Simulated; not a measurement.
In₄As₃N as one 8-atom ordering (P-43m) on the zincblende lattice: a band-structure calculation (PBE). Cell and atoms come from a relaxation with r2SCAN.

```yaml
crystal:
  lattice:
    - [5.8249917302, 0.0, 0.0]
    - [0.0, 5.8249917302, 0.0]
    - [0.0, 0.0, 5.8249917302]
  atoms:
    - { symbol: "N", position: [0.0, 0.0, 0.0] }
    - { symbol: In, position: [0.7762775246, 0.7762775246, 0.7762775246] }
    - { symbol: As, position: [0.5, 0.5, 0.0] }
    - { symbol: In, position: [0.2237224754, 0.2237224754, 0.7762775246] }
    - { symbol: As, position: [0.5, 0.0, 0.5] }
    - { symbol: In, position: [0.2237224754, 0.7762775246, 0.2237224754] }
    - { symbol: As, position: [0.0, 0.5, 0.5] }
    - { symbol: In, position: [0.7762775246, 0.2237224754, 0.2237224754] }
kpoints:
  mp_grid: { grid: [4, 4, 4] }
  band_path:
    path:
      - [[0.0, 0.0, 0.0], [1.427654960875e-51, 0.5, -3.388980249975e-34], [0.5, 0.5, -7.191250774336e-34], [0.0, 0.0, 0.0], [0.5, 0.5, 0.5], [1.427654960875e-51, 0.5, -3.388980249975e-34]]
      - [[0.5, 0.5, 0.5], [0.5, 0.5, -7.191250774336e-34]]
    npoints: 10
hamiltonian:
  xc: pbe
scf:
  occupations: { method: fermi_dirac, width: 0.02 }
  n_extra_bands: 6
output:
  forces: true
  stress: true
  eigenvalues: true
```

In the abridged output below, numbers in square brackets stand for lines, or ends of lines, that were taken out.
```
Functional definition: PBE
Crystal: 8 atoms, lattice volume = 197.645 Å³
Basis set: ecut = 420 eV, 3887 PW (Γ)
Bands: 57, of which v1, the nominal top of the filled ones, is band 51 counted from 1 (50 counted from 0)
Symmetry: 24 space group operations
Space group: P-43m (ITA 215)
k-points: 10 of 64 (time reversal used)
SCF 1 converged in 7 iterations: F = -37343.952663 eV  dr2 = 3.39e-8
NSCF: frozen V_eff on 62 k-points
SCF converged after 7 iterations
Free energy (F): -37343.952663 eV
Internal energy: -37343.951458 eV  (E = F + TS)
E sigma→0 (E₀):  -37343.952060 eV
Entropy (-TS):   -0.001205 eV (-0.151 meV/atom)
[1]
--- Forces (eV/Å), atoms counted from 1 ---
  atom   1  N       0.00000      0.00000      0.00000
  atom   2  In      0.00877      0.00877      0.00877
  atom   3  As      0.00000      0.00000      0.00000
  atom   4  In    -0.00877    -0.00877      0.00877
  atom   5  As      0.00000      0.00000      0.00000
  atom   6  In    -0.00877      0.00877    -0.00877
  atom   7  As      0.00000      0.00000      0.00000
  atom   8  In      0.00877    -0.00877    -0.00877
--- Stress (GPa, compression-positive) ---
        2.310874       0.000000       0.000000
        0.000000       2.310874       0.000000
        0.000000       0.000000       2.310874
  P = ⅓ Tr σ = 2.3109 GPa (23.109 kbar)
--- Band table (eV; the first three rows and the last of 10) ---
[2]
```

The rows of the band table are 0: (0, 0, 0) = Γ, 1: (0, 0, 1/4), 2: (0, 0, -1/2) = X, 9: (-1/2, -1/2, -1/2) = R.

Task: What stood in the gaps? They hold the Fermi energy and the band table.

Result:
```
[1]
Fermi energy:    8.197153 eV
[2]
  k-point 0: bands = […, 5.9785, 5.9785, 5.9785, 7.1713, 8.2110, 8.2110, 8.2110, 9.4094, 9.4094, 10.5917, …]
  k-point 1: bands = […, 5.5079, 6.0310, 6.0310, 6.3641, 7.7840, 7.7840, 8.9957, 9.8089, 10.5689, 10.7500, …]
  k-point 2: bands = […, 5.1503, 5.7045, 6.2829, 6.2829, 7.2965, 7.2965, 10.0093, 10.1699, 10.8007, 11.2657, …]
  k-point 9: bands = […, 6.2206, 7.4147, 7.4147, 7.4147, 7.7516, 7.9874, 7.9874, 9.7999, 9.7999, 9.7999, …]
```
The trailing digits, and the zero of the energies, depend on the potentials and thresholds.

Command: `dft run input.yaml --threads 4 --pin off --max-ram 6451MiB --backend cpu --events-out ev --progress --plain --runs-dir out`. Wall time 11 s on 4 threads of Arm Neoverse V2 (shared host), load about 0.6 per core; peak host memory 0.77 GiB.

These are computed values for a spin-unpolarised cell that may be hypothetical; none is a measurement.

No spin-orbit coupling is included; it can move band edges with weight on the heavy atoms by tenths of an eV.

Where bands overlap, v1 and c1 are numbered by the electron count and aren't everywhere filled or empty.

Overlapping bands make a metal at that level, for which these meshes are coarse; small forces, stresses and energy differences are uncertain. A small overlap in a semilocal functional can be an artefact that a hybrid or GW lifts.
